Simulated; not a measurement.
# Density of states of GeSe₂

```xyz
3
Lattice="0.0000 3.2990 3.2990 3.2990 0.0000 3.2990 3.2990 3.2990 0.0000" Properties=species:S:1:pos:R:3 pbc="T T T"
Ge    0.0000    0.0000    0.0000
Se    1.6495    1.6495    1.6495
Se    4.9485    4.9485    4.9485
```

The cell was built from the fluorite type and relaxed in the same program, and has space group Fm-3m; it needn't be a known or the stable phase.

Theory: DFT, PBE, all-electron LAPW, scalar-relativistic.

Numerical set-up: a Γ-centred 13×13×13 k mesh, Fermi–Dirac smearing of 0.05 eV, basis error target 1 meV/atom, no spin polarisation.

States per eV and cell, averaged over 0.6 eV, from -12.4 to 5.4 eV, with energies (bin centres) from the Fermi level; empty bins are left out. 

| E (eV) | total |
| --- | --- |
| -12.2 | 2.00 |
| -11.6 | 0.75 |
| -11.0 | 0.04 |
| -8.6 | 0.83 |
| -8.0 | 1.06 |
| -7.4 | 0.81 |
| -6.8 | 0.36 |
| -6.2 | 0.18 |
| -5.6 | 0.08 |
| -5.0 | 0.85 |
| -4.4 | 1.87 |
| -3.8 | 2.15 |
| -3.2 | 2.02 |
| -2.6 | 1.62 |
| -2.0 | 1.55 |
| -1.4 | 1.86 |
| -0.8 | 2.45 |
| -0.2 | 2.69 |
| 0.4 | 2.43 |
| 1.0 | 0.52 |
| 1.6 | 0.17 |
| 2.2 | 0.72 |
| 2.8 | 1.17 |
| 3.4 | 2.42 |
| 4.0 | 2.96 |
| 4.6 | 2.51 |
| 5.2 | 0.07 |

The run behind this (3 atoms in its input) needed 52 s on one thread (processor not recorded). The program was a development build.
